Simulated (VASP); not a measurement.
Set up this calculation in VASP 6.6.1, as the native input.

```
Task                   : relaxation of cell and atoms
Functional             : PBE
Potentials or basis    : VASP PAW PBE potentials, release 64 (W_sv, Cl)
Cutoff                 : 520 eV
k mesh                 : 4 × 4 × 4
Occupations            : gaussian, width 0.15 eV
Spin                   : no spin polarisation
Further INCAR settings : PREC = Normal; ALGO = Fast; EDIFF = 0.0001; IBRION = 2; EDIFFG = -0.08; NSW = 24; ISIF = 3
```

The structure of WCl5 lies in POSCAR:

```
WCl5
1.0
   -4.0200000000      4.0200000000      2.3750000000
    4.0200000000     -4.0200000000      2.3750000000
    4.0200000000      4.0200000000     -2.3750000000
W Cl
1 5
Direct
    0.0000000000      0.0000000000      0.0000000000
    0.2700000000      0.9100000000      0.1800000000
    0.9100000000      0.7300000000      0.6400000000
    0.7300000000      0.0900000000      0.8200000000
    0.0900000000      0.2700000000      0.3600000000
    0.5000000000      0.5000000000      0.0000000000
```

The cell was built by a generator and needn't be a form met in nature.

One way to write it, as run:

INCAR

```
PREC = Normal ; ENCUT = 520
EDIFF = 1E-4 ; ISMEAR = 0
SIGMA = 0.15 ; LREAL = False
LASPH = True ; NELM = 60
ALGO = Fast ; ISIF = 3
LWAVE = False ; LCHARG = False
GGA = PE ; IBRION = 2
NSW = 24 ; EDIFFG = -0.08
```

KPOINTS

```
Automatic mesh
0
Gamma
  4 4 4
```

Potentials or basis: VASP PAW PBE potentials, release 64 (W_sv, Cl).

Run with:

```sh
$ cat potpaw_PBE.64/W_sv/POTCAR potpaw_PBE.64/Cl/POTCAR > POTCAR
$ mpirun -np 1 vasp_std > vasp.out
```

Results of the run:

| Quantity | Value |
| --- | --- |
| Relaxed volume | 30.13 Å³/atom |
| Relaxed cell | a = 6.586 Å, b = 6.586 Å, c = 6.586 Å, α = 97.66°, β = 97.66°, γ = 137.17° |
| Space group after relaxing (to 0.05 Å) | I4/m (No. 87) |
| Energy gained by relaxing | 21.8 meV/atom |
| Ionic steps | 19 |
| Pressure after relaxing | 0.3 GPa |
| Largest force after relaxing | 0.065 eV/Å |
| Band gap on the k mesh | none (metal or under the smearing width) |

Caveat: the k mesh is coarse (spacing up to 0.38 Å⁻¹), so the values aren't converged; the volume moved by over 15 % at a fixed basis, so the end points are rough; an odd number of electrons without spin polarisation forces a metal; a magnetic or distorted state may lie lower.

Run time: 2.6 min on 1 thread of Intel(R) Xeon(R) 6975P-C (Granite Rapids) (shared host), peak memory 0.24 GiB.
